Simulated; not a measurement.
Computed with an electronic-structure code, DFT PBE, scalar-relativistic, plane waves, PAW. All cells share a 420 eV cutoff and Γ-centred k meshes spaced at most about 0.3 Å⁻¹ (about 0.25 or finer for metals, 2π included). No spin polarisation.

These are static total energies at zero pressure.

Two relaxed structures of Zr3ZnN3:

A.

```
CELL_PARAMETERS angstrom
1.61507 0.93246 10.19045
-1.61507 0.93246 10.19045
0.00000 -1.86492 10.19045
ATOMIC_POSITIONS crystal
Zr 0.74681 0.74681 0.74681
Zr 0.25391 0.25391 0.25391
Zr 0.50178 0.50178 0.50178
Zn 0.99703 0.99703 0.99703
N 0.12388 0.12388 0.12388
N 0.37330 0.37330 0.37330
N 0.87829 0.87829 0.87829
```

B.

```
CELL_PARAMETERS angstrom
3.19904 0.00000 0.00000
0.00000 3.19904 0.00000
0.00000 0.00000 8.91070
ATOMIC_POSITIONS crystal
Zr 0.00000 0.00000 0.50000
Zr 0.50000 0.50000 0.77516
Zr 0.50000 0.50000 0.22484
Zn 0.00000 0.00000 0.00000
N 0.00000 0.00000 0.74709
N 0.00000 0.00000 0.25291
N 0.50000 0.50000 0.50000
```

**Question.** Which would you expect to be lower, and how large is the difference?

**Answer.** B is lower, by 63 meV/atom. A has space group R3m (No. 160), 13.2 Å³/atom and no gap on its mesh; B has space group P4/mmm (No. 123), 13.0 Å³/atom and no gap. Counting N atoms around Zn and Zr (those within 1.25 times the shortest such distance or 1.15 times the sum of covalent radii; the shortest distance is added where it is long for a bond; a slash parts the counts of unlike sites), A has Zr 3/6, Zn 3 from 2.3 Å and B has Zr 5/6, Zn 2. In A, Zr on its first site is surrounded by 6 N at 2.23–2.29 Å and 3 Zn at 3.15 Å; Zn is surrounded by 3 N at 2.28 Å and 6 Zr at 2.99–3.15 Å; N on its first site is surrounded by 6 Zr at 2.29–2.31 Å; 4 more sites not described. In B, Zr on a site of symmetry 4/mmm has 6 N at 2.20–2.26 Å and 12 Zr at 3.20–3.34 Å; Zn is surrounded by 2 N at 2.25 Å and 8 Zr at 3.02 Å; around N on a site of symmetry 4mm lie 5 Zr at 2.20–2.28 Å and 1 Zn at 2.25 Å; 2 more sites not described. Both come from invented guesses.

A magnetic state wasn't ruled out in cells without spin, among them R3m, P4/mmm. Cells relaxed within their symmetry can be saddle points.
